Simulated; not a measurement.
Runs of the program on TePt. It takes space group P-6m2 (No. 187, hexagonal). Conventional cell: a = 3.955 Å, b = 3.955 Å, c = 3.860 Å, α = 90.00°, β = 90.00°, γ = 120.00°. Pt (site symmetry -6m2) is surrounded by 6 Te at 2.99 Å. Around Te (site symmetry -6m2) lie 6 Pt at 2.99 Å. Measurements of this composition are mostly on another form, of space group No. 166.

| task | level | spin | cell | points for each segment of the path | gap on the mesh (eV) | pressure (GPa) | relaxed volume (Å³/atom) |
| --- | --- | --- | --- | --- | --- | --- | --- |
| band structure | r2SCAN | SOC, no magnetisation | as given | 14 | none | -12.9 | - |
| relaxation of cell and atoms | r2SCAN+rVV10 | off | relaxed | - | none | 0.0 | 21.86 |
| relaxation of cell and atoms | r2SCAN+D4 | off | relaxed | - | none | 0.0 | 21.93 |
| relaxation of cell and atoms | r2SCAN | off | relaxed | - | none | 0.0 | (b) |
| relaxation of cell and atoms | r2SCAN+D3(BJ)-ATM | off | relaxed | - | none | 0.0 | 21.93 |
| band structure | r2SCAN | off | as given | 14 | none | -13.3 | - |
| relaxation of cell and atoms | r2SCAN+D3(BJ) | off | relaxed | - | none | 0.0 | (a) |

Alike in all rows: potentials or basis built-in PAW; k mesh 8 × 8 × 7; cutoff (eV) 500; smearing fermi-dirac 0.05 eV.

**Question.** Fill in the values left out.

**Answer.** (a) 21.78; (b) 22.20.

Caveats: the PAW data sets come from PBE, with cores solved anew for the run's functional, which leaves a small shift of forces and pressure; the volume moved by over 15 % (some runs); the plane-wave basis is chosen anew once the cell has moved, so the energies of steps on either side of that aren't comparable (some runs); pairwise dispersion overbinds metals, which lowers pressure and volume (some runs); spin-orbit coupling is left out, which moves the levels of the heavy elements (some runs); the dispersion damping was fitted for another functional or another form of the correction (some runs).

A k mesh can miss the band edges, and rows without SOC leave out spin-orbit coupling on Pt, Te.

A gap of «none» marks a metal or a gap under the smearing width.

Timing: 7 timed runs behind this (inputs of 2 atoms) needed 21 to 70 s of wall time each (median 49 s), on 2 threads of Arm Neoverse V1. For example: r2SCAN band structure, 21 s; r2SCAN+D3(BJ) cell relaxation, 48 s; r2SCAN+D4 cell relaxation, 49 s; r2SCAN cell relaxation, 52 s; r2SCAN band structure with spin-orbit coupling, 70 s. Launch command: `dft run input.yaml --threads 2 --pin off --max-ram 5632MiB --backend cpu --events-out ev --progress --plain --runs-dir out`. The times give a sense of scale, and aren't a controlled comparison. The hosts were shared, and the program was a development build.
